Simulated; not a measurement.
Level of theory: DFT PBE, scalar-relativistic, plane waves, PAW. All cells share a 420 eV cutoff and Γ-centred k meshes spaced at most about 0.3 Å⁻¹ (about 0.25 or finer for metals, 2π included). No spin polarisation.

Each guess is relaxed in cell and atoms at zero pressure, on a coarse mesh first where it starts far from rest and then on a converged one. The steps can't lower the symmetry of the start, but it can rise. Energies are static (0 K, no zero-point motion).

Two unrelaxed guesses for SnGe₃Te₄:

A.

Space group P4/mmm (No. 123). a = 4.296 Å, b = 4.296 Å, c = 12.150 Å, α = 90.00°, β = 90.00°, γ = 90.00°
```tsv
atom	site	symmetry	x	y	z
Sn	1c	4/mmm	0.5000	0.5000	0.0000
Ge	2g	4mm	0.0000	0.0000	0.7500
Ge	1d	4/mmm	0.5000	0.5000	0.5000
Te	1b	4/mmm	0.0000	0.0000	0.5000
Te	2h	4mm	0.5000	0.5000	0.2500
Te	1a	4/mmm	0.0000	0.0000	0.0000
```

B.

Space group P4/mmm (No. 123). a = 4.296 Å, b = 4.296 Å, c = 12.150 Å, α = 90.00°, β = 90.00°, γ = 90.00°
| atom | site | symmetry | x | y | z |
| --- | --- | --- | --- | --- | --- |
| Sn | 1b | 4/mmm | 0.0000 | 0.0000 | 0.5000 |
| Ge | 1a | 4/mmm | 0.0000 | 0.0000 | 0.0000 |
| Ge | 2h | 4mm | 0.5000 | 0.5000 | 0.2500 |
| Te | 2g | 4mm | 0.0000 | 0.0000 | 0.2500 |
| Te | 1d | 4/mmm | 0.5000 | 0.5000 | 0.5000 |
| Te | 1c | 4/mmm | 0.5000 | 0.5000 | 0.0000 |

**Question.** Where do they end, and which end is lower?

**Answer.** Both fall into one structure. A: P4/mmm at 28.0 Å³/atom → P4/mmm at 28.7 Å³/atom; B: P4/mmm at 28.0 Å³/atom → P4/mmm at 28.7 Å³/atom. Conventional cell: a = 4.330 Å, c = 12.230 Å. Sn is surrounded by 6 Te at 3.06–3.15 Å; around Ge on a site of symmetry 4/mmm lie 6 Te at 2.97–3.06 Å; around Ge on a site of symmetry 4mm lie 6 Te at 3.01–3.11 Å; Te on a site of symmetry 4mm has 5 Ge at 2.97–3.06 Å and 1 Sn at 3.15 Å; 2 more sites not described.

```cif
data_structure
_symmetry_space_group_name_H-M 'P4/mmm'
_symmetry_Int_Tables_number 123
_cell_length_a 4.3299
_cell_length_b 4.3299
_cell_length_c 12.2305
_cell_angle_alpha 90.000
_cell_angle_beta 90.000
_cell_angle_gamma 90.000
_cell_volume 229.29
loop_
_atom_site_label
_atom_site_type_symbol
_atom_site_symmetry_multiplicity
_atom_site_Wyckoff_symbol
_atom_site_fract_x
_atom_site_fract_y
_atom_site_fract_z
_atom_site_occupancy
Sn1 Sn 1 b 0.00000 0.00000 0.50000 1
Ge1 Ge 1 a 0.00000 0.00000 0.00000 1
Ge2 Ge 2 h 0.50000 0.50000 0.24587 1
Te1 Te 2 g 0.00000 0.00000 0.24251 1
Te2 Te 1 d 0.50000 0.50000 0.50000 1
Te3 Te 1 c 0.50000 0.50000 0.00000 1
```

Ends held by symmetry can be saddle points. This end isn't the lowest form computed: that has Sn and Ge ordered on rock salt sites, space group R3m (No. 160) and lies 17 meV/atom below it. These runs have no spin–orbit coupling, which can matter for Te. Some candidate types were left out of the draw beforehand, so a known form may be missing.
